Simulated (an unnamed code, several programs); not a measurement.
An ordered 4-atom cell of NaTlS2 on the wurtzite lattice (P3m1), relaxed with PBE in the unnamed code (plane waves, PAW): space group P3m1 (No. 156), trigonal; a = 4.298 Å, c = 7.385 Å in the conventional setting, 29.53 Å³ an atom. Na is surrounded by 4 S at 2.65–2.90 Å; Tl is surrounded by 4 S at 2.42–2.72 Å; S is surrounded by 3 Tl at 2.72 Å and 1 Na at 2.90 Å; S is surrounded by 1 Tl at 2.42 Å and 3 Na at 2.65 Å. The cell was then scaled with its shape and fractional coordinates held, which makes it stiffer than a relaxed compression. Simulation only: spin-unpolarised, and no claim that this is the phase found in nature.

```csv
V (Å³/atom),E (meV/atom)
27.760,12.60
28.646,2.96
29.532,0.00
31.304,9.86
```

Task: Pass a cubic E = c₀ + c₁u + c₂u² + c₃u³, with u = V − 29.311 Å³, through these points.

Result: c₀ = 0.17, c₁ = -1.590, c₂ = 3.746, c₃ = -0.2552 (meV and Å³).

Task: Where is the minimum, and what bulk modulus follows?

Result: dE/du = 0 at u = +0.217, so V₀ = 29.53 Å³. B = V₀ d²E/dV² = 29.53 × (2c₂ + 6c₃u) = 29.53 × 7.159 = 211 meV/Å³, and 1 meV/Å³ is 0.16022 GPa: 34 GPa. A third-order Birch-Murnaghan fit to all five points gives 29.53 Å³ and 33 GPa.

Task: Predict the energy and the pressure at the withheld volume, 30.418 Å³.

Result: With u = +1.107: E ≈ 2.65 meV and P = −dE/dV ≈ -0.92 GPa. The run gives 2.61 meV and, from its stress, -0.92 GPa.

Run times: 5 of the runs behind this (PBE single point; inputs of 4 atoms) needed 2.9 to 3.5 s of wall time each (median 3.3 s), on 2 threads of Arm Neoverse V1. Launch command: `dft run input.yaml --threads 2 --pin off --max-ram 2764MiB --backend cpu --events-out ev --progress --plain --runs-dir out`. The hosts were shared with other jobs. The unnamed code was a development build.
